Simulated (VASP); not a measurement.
Runs of VASP 6.6.1 on NiO. The structure is hexagonal, space group P-6m2 (No. 187). Conventional cell: a = 2.783 Å, b = 2.783 Å, c = 2.716 Å, α = 90.00°, β = 90.00°, γ = 120.00°. Ni (site symmetry -6m2) has 6 O at 2.10 Å as nearest neighbours. O (site symmetry -6m2) has 6 Ni at 2.10 Å as nearest neighbours. Measurements of this composition are mostly on another form, of space group No. 225.

```tsv
level	potentials or basis	spin	U	fixed moment (μB)	gap on the mesh (eV)	pressure (GPa)	moment (μB)
LDA+U	VASP PAW LDA potentials, release 64 (Ni, O)	collinear, zero start	Ni d U = 4 eV	-	none	-25.6	0.00
LDA+U	VASP PAW LDA potentials, release 64 (Ni, O)	collinear, random start	Ni d U = 7 eV	-	1.30	-15.8	2.00
LDA+U	VASP PAW LDA potentials, release 64 (Ni, O)	collinear, random start	Ni d U = 4 eV	-	none	-13.4	2.00
LDA+U	VASP PAW LDA potentials, release 64 (Ni, O)	collinear, ferromagnetic start	Ni d U = 7 eV	2	-	-16.0	2.00
r2SCAN+U	VASP PAW PBE potentials, release 64 (Ni, O)	off	Ni d U = 3 eV	-	none	-12.9	-
LDA+U	VASP PAW LDA potentials, release 64 (Ni, O)	collinear, ferromagnetic start	Ni d U = 4 eV	-	none	(a)	2.00
LDA+U	VASP PAW LDA potentials, release 64 (Ni, O)	collinear, ferromagnetic start	Ni d U = 7 eV	-	1.30	-16.0	2.00
LDA+U	VASP PAW LDA potentials, release 64 (Ni, O)	collinear, zero start	Ni d U = 7 eV	-	none	-30.5	0.00
LDA+U	VASP PAW LDA potentials, release 64 (Ni, O)	collinear, ferromagnetic start	Ni d U = 4 eV	2	-	-13.4	2.00
```

Alike in all rows: task single point; cell as given; k mesh 8 × 8 × 7; cutoff (eV) 520; smearing gaussian 0.05 eV.

Fill in the values left out.

(a) -13.2.

Caveats: a cell with one magnetic atom can't hold antiferromagnetic order, which such compounds often take (some runs); an odd mesh through Γ misses points on the zone boundary, where band edges often lie (some runs); the total moment is fixed, so each spin has its own Fermi level (some runs); the PAW data sets were made with another functional, which shifts forces and pressure a little (some runs); U without spin polarisation on a metal has little footing (some runs); the pressure on the cell as given is tens of GPa (some runs).

A gap of «none» marks a metal or a gap under the smearing width.

Wall time of the runs with 2 atoms in the input: LDA+U single point (8 runs), 15 to 28 s each; r2SCAN+U single point, 34 s. They ran on one MPI rank of Intel Xeon Platinum 8488C (Sapphire Rapids). Launch command: `mpirun -np 1 vasp_std > vasp.out`. Each time covers all that its run computed. The hosts were shared with other jobs, which can slow a run.
